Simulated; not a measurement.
This run works on a generated trial structure, not on a known crystal.

Input and command of a plane-wave DFT calculation:

```yaml
crystal:
  lattice:
    - [6.3660338602, 0.0, 0.0]
    - [0.0, 6.3660338602, 0.0]
    - [0.0, 0.0, 5.5678549772]
  atoms:
    - { symbol: Ba, position: [0.0, 0.0, 0.0] }
    - { symbol: Ba, position: [0.5, 0.5, 0.0] }
    - { symbol: Zn, position: [0.5, 0.0, 0.5] }
    - { symbol: Zn, position: [0.0, 0.5, 0.5] }
    - { symbol: F, position: [0.664872456, 0.835127544, 0.7370087392] }
    - { symbol: F, position: [0.835127544, 0.335127544, 0.7370087392] }
    - { symbol: F, position: [0.335127544, 0.164872456, 0.7370087392] }
    - { symbol: F, position: [0.164872456, 0.664872456, 0.7370087392] }
    - { symbol: F, position: [0.664872456, 0.164872456, 0.2629912608] }
    - { symbol: F, position: [0.835127544, 0.664872456, 0.2629912608] }
    - { symbol: F, position: [0.335127544, 0.835127544, 0.2629912608] }
    - { symbol: F, position: [0.164872456, 0.335127544, 0.2629912608] }
basis:
  ecutwfc: 420
kpoints:
  mp_grid: { grid: [4, 4, 4] }
hamiltonian:
  xc: pbe
scf:
  occupations: { method: gaussian, width: 0.02 }
output:
  forces: true
  stress: true
  eigenvalues: true
relax:
  adjacent_minimum: "off"
  f_tol: 0.01
  max_steps: 30
  cell: { stress_tol: 0.1, fix: [volume] }
```

```bash
dft run input.yaml --threads 1 --pin off --max-ram 2560MiB --backend cpu --events-out ev --progress --plain --runs-dir out
```

Processor: Arm Neoverse V1, 1 thread, on a host shared with other jobs.

Q: Estimate time, memory and problem size.

A: About 98 s, peak memory 0.56 GiB. It solves 62 bands at 18 k points (after reduction by symmetry) with about 4423 plane waves, in 29 SCF iterations over 5 ionic steps.
